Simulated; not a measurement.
Single point with PBE, no spin polarisation. Cutoff 420 eV, PAW datasets, 7×7×4 Γ-centred k mesh, methfessel-paxton filling (width 0.065 eV).

Computed maps in the lattice plane spanned by a (left to right, 4.34 Å, 13 points from zero) and b (bottom to top, 4.34 Å, 13 points from zero), 60° apart, at height 0.750 along c. The fields are smooth PAW ones with compensation charges, not the true ones near nuclei.

Valence density. Digits on a logarithmic scale: 0 up to 0.03 e/Å³, each further digit a factor of 1.6, 9 from 1.3 e/Å³ up:
```
3334456665443
3334458998544
4444458999854
5555558999985
5555556999996
6666666699996
6665566668886
5665356655555
5565335655444
4556555655444
3455666655433
3345566655433
2334556655433
```

ELF. Ten even steps from '0' (0.04) to '9' (0.86):
```
0002431113420
1112321111232
4334421363124
5666531399313
6888861169611
6886886113311
6973379611111
6873437863223
5883443885434
4686333686422
1368877886310
0136889886310
0014566665410
```

**Question.** The cell is LaCuSi. Which atoms lie within 0.2 Å of this plane, and where (fractions of a and b)?

**Answer.** Si at (0.33, 0.33), Cu at (0.67, 0.67). The whole cell:
```
Si Cu La
1.0
     2.17072    3.75979    0.00000
    -2.17072    3.75979    0.00000
     0.00000    0.00000    7.40041
Si Cu La
2 2 2
Direct
  0.33330 0.33340 0.75000
  0.66660 0.66670 0.25000
  0.33330 0.33340 0.25000
  0.66660 0.66670 0.75000
  0.00000 0.00000 0.00000
  0.00000 0.00000 0.50000
```

Origin: a known structure type with other elements, at an estimated volume, so it need not be a known compound. Caveats: f levels without a U or exact exchange are poorly placed.

Cost: the run behind this (6 atoms in its input) took 61 s (wall time) on one thread (processor not recorded). The program was a development build.
